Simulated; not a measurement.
# Strain and the gap of CsCl (CsCl type)

CsCl in the CsCl-type structure, relaxed with r2SCAN. The symmetry is Pm-3m (No. 221, cubic); a = 4.141 Å in the conventional setting, 35.50 Å³ an atom. Cs is surrounded by 8 Cl at 3.59 Å; Cl is surrounded by 8 Cs at 3.59 Å.

The axes x, y and z are those of this cell:
```yaml
crystal:
  lattice:
    - [4.14068, 0.00000, 0.00000]
    - [0.00000, 4.14068, 0.00000]
    - [0.00000, 0.00000, 4.14068]
  atoms:
    - { symbol: Cs, position: [0.00000, 0.00000, 0.00000] }
    - { symbol: Cl, position: [0.50000, 0.50000, 0.50000] }
```

Unstrained: PBE gives a direct gap of 5.214 eV at Γ. The r2SCAN gap is direct at Γ: 5.913 eV. The HSE06 gap is direct at Γ: 6.527 eV. Meshes: PBE 6×6×6, r2SCAN 6×6×6, HSE06 4×4×4. Strains are changes of length per length, and xy shears are angles. After each strain the atoms were relaxed again with r2SCAN in this cell and within any symmetry left, so distortions that break it or need a larger cell weren't tested; points keep the names that they have in the unstrained zone. (Simulation; spin polarisation is off.)

Changes of the least gap in eV (an overlap counts as a negative gap):
```csv
strain,volume change (%),space group,PBE,r2SCAN,HSE06,"energy rise, r2SCAN (meV/atom)"
"biaxial +0.88 % in x and y, z held",+1.8,P4/mmm,-0.098,-0.022,-0.103,0.8
uniaxial -3.38 % along x,-3.4,P4/mmm,+0.030,-0.159,+0.011,4.9
"xy shear, engineering strain (angle) -1.74 %",0.0,Cmmm,-0.006,-0.007,-0.007,0.3
```

Biaxial +0.88 % in x and y, z held. HSE06: the gap goes from 6.527 to 6.423 eV (-0.103 eV); with r2SCAN the top three valence levels at Γ, degenerate before, become 1+2 from the top over 27 meV. Stress change with r2SCAN, compression positive: xx -0.39, yy -0.39, zz -0.14 GPa.

Uniaxial -3.38 % along x, other directions held. HSE06: the gap goes from 6.527 to 6.538 eV (+0.011 eV); with r2SCAN the top three valence levels at Γ, degenerate before, become 1+2 from the top over 111 meV. Stress change with r2SCAN, compression positive: xx +1.36, yy +0.35, zz +0.35 GPa.

Xy shear, engineering strain (angle) -1.74 %. HSE06: the gap goes from 6.527 to 6.520 eV (-0.007 eV); with r2SCAN the top three valence levels at Γ, degenerate before, become 1+1+1 from the top over 14 meV. Stress change with r2SCAN, compression positive: xx +0.01, yy +0.01, zz +0.01, xy +0.16 GPa.

The runs are scalar-relativistic, without spin-orbit coupling.

The meshes of the hybrids are coarse, so their gaps aren't converged to the digits shown.

The splittings at Γ are without spin-orbit coupling, which regroups them where it is of like size.

Wall times with 2 atoms in the input: PBE band structure, 1.2 s on 2 threads; PBE single point (3 runs), 1.3 to 1.6 s each on 4 threads; PBE relaxation, 2.1 s on 2 threads; r2SCAN single point (4 runs), 2 to 4.2 s each on 2 to 4 threads; r2SCAN relaxation, 6.2 s on 2 threads; HSE06 single point (4 runs), 20 to 27 s each on 2 to 4 threads. They ran on Arm Neoverse N1 or Arm Neoverse V2. Launch command of the longest: `dft run input.yaml --threads 4 --pin off --max-ram 3686MiB --backend cpu --events-out ev --progress --plain --runs-dir out`. The times give a sense of scale, and aren't a controlled comparison. The hosts were shared, and the program was a development build.
